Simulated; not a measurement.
## Li started in the widest void in zincblende GaAs, 65 atoms, charge 0

All numbers come from an electronic-structure code (PAW, plane waves, no spin–orbit coupling) at the single k point (¼, ¼, ¼) without its symmetry partners. The atoms were relaxed with PBEsol in a fixed cell; other functionals are single points on those atoms unless said otherwise. The valence top and gap of the host come from its small cell on a dense mesh, with the band extrema sought between the mesh points, lined up by the mean potential, PBEsol gap 0.42 eV, r²SCAN gap 0.99 eV.

Relaxed structure:

```
CELL_PARAMETERS angstrom
11.32000 0.00000 0.00000
0.00000 11.32000 0.00000
0.00000 0.00000 11.32000
ATOMIC_POSITIONS crystal
Ga 0.99953 0.99946 0.00070
Ga 0.99934 0.99929 0.49992
Ga 0.99968 0.49941 0.00021
Ga 0.99950 0.49926 0.50026
Ga 0.49950 0.99953 0.00014
Ga 0.49935 0.99939 0.50024
Ga 0.49960 0.49943 0.00459
Ga 0.49916 0.49906 0.49652
Ga 0.24917 0.24921 0.00041
Ga 0.24555 0.24576 0.49646
Ga 0.24606 0.75310 0.00380
Ga 0.24908 0.74971 0.49988
Ga 0.75296 0.24612 0.00392
Ga 0.74960 0.24920 0.49993
Ga 0.74993 0.75000 0.00067
Ga 0.75300 0.75313 0.49696
Ga 0.24906 0.99934 0.25010
Ga 0.24950 0.99943 0.75012
Ga 0.24960 0.49945 0.25020
Ga 0.24575 0.49924 0.74995
Ga 0.74987 0.99955 0.25035
Ga 0.74940 0.99974 0.75026
Ga 0.74945 0.49951 0.25042
Ga 0.75377 0.49952 0.75024
Ga 0.99931 0.24891 0.25012
Ga 0.99946 0.24945 0.75034
Ga 0.99948 0.74966 0.25040
Ga 0.99959 0.74920 0.75039
Ga 0.49938 0.24938 0.25033
Ga 0.49916 0.24562 0.75004
Ga 0.49954 0.74926 0.25041
Ga 0.49955 0.75361 0.75036
As 0.12478 0.12476 0.12562
As 0.12405 0.12406 0.62616
As 0.12432 0.62432 0.12617
As 0.12424 0.62534 0.62488
As 0.62430 0.12426 0.12617
As 0.62534 0.12426 0.62485
As 0.62569 0.62563 0.12627
As 0.62722 0.62718 0.62303
As 0.37405 0.37393 0.12623
As 0.37178 0.37168 0.62262
As 0.37569 0.87538 0.12623
As 0.37404 0.87528 0.62480
As 0.87548 0.37559 0.12625
As 0.87542 0.37392 0.62482
As 0.87501 0.87487 0.12588
As 0.87546 0.87539 0.62656
As 0.37528 0.12408 0.37495
As 0.37407 0.12421 0.87619
As 0.37414 0.62531 0.37512
As 0.37231 0.62715 0.87811
As 0.87482 0.12471 0.37565
As 0.87537 0.12430 0.87528
As 0.87536 0.62430 0.37521
As 0.87544 0.62554 0.87652
As 0.12405 0.37533 0.37472
As 0.12429 0.37412 0.87612
As 0.12474 0.87486 0.37549
As 0.12429 0.87539 0.87510
As 0.62537 0.37413 0.37500
As 0.62727 0.37221 0.87799
As 0.62434 0.87535 0.37504
As 0.62566 0.87550 0.87635
Li 0.50090 0.50078 0.75173
```

Chemical potentials μ are those of reference phases of the elements at zero temperature by the same functional (the usual solids, diamond for C, grey Sn, and the molecules H2, N2, O2, F2, Cl2, Br2 and S8).

```
functional  E(defect) − E(host) − Σ nμ + q·E_VBM (eV)  monopole (eV)  alignment (eV)  formation energy at E_F = VBM (eV)  moment (μB)            wall time, shared host
    PBEsol                                       0.15           0.00            0.00                                0.15          0.7  6 s on NVIDIA GB200 (relaxation)
    r²SCAN                                       0.48           0.00            0.00                                0.48          1.0             8.9 s on NVIDIA GB200
```

r²SCAN one-electron levels near the gap (the ten most localised at most), from the host's valence top:

```
level (eV)  spin  filling  atoms sharing it  element of the atom with most weight
     -0.26  down     1.00              53.3                                spread
     -0.26  down     1.00              53.3                                spread
     -0.26    up     1.00              53.4                                spread
     -0.26    up     1.00              53.4                                spread
```

The charge may sit partly in a band of the host, at the cell's one k point and not at the band edge; then the formation energy is too high and the charge correction doesn't apply as it stands.

All elements are taken at their own reference at once; growth conditions shift these energies, within the limits that competing phases set.

One k point and a cell of this size can leave errors of several tenths of an eV in such numbers.

Li remains in the tetrahedral void whose nearest neighbours are As, with a shell of Ga slightly farther out, and both shells relax outward only a little. This fits a small, largely ionised Li⁺ held by electrostatic attraction to the more electronegative As rather than by directional covalent bonds. The Li 2s level lies too high to hold its electron, which passes to the antibonding conduction states of the host. The neutral cell therefore probably represents an ionised donor plus a band electron, as expected for interstitial Li in GaAs, and not a deep Li-centred state.

The moments of 0.7 and 1.0 μB are accordingly best read as spin polarisation of this extended electron, not as a local moment on Li. The higher formation energy in r²SCAN may partly reflect the cost of placing that electron above a wider gap. Without the Ga-surrounded void for comparison, the result establishes neither the preferred interstitial site nor a migration barrier.
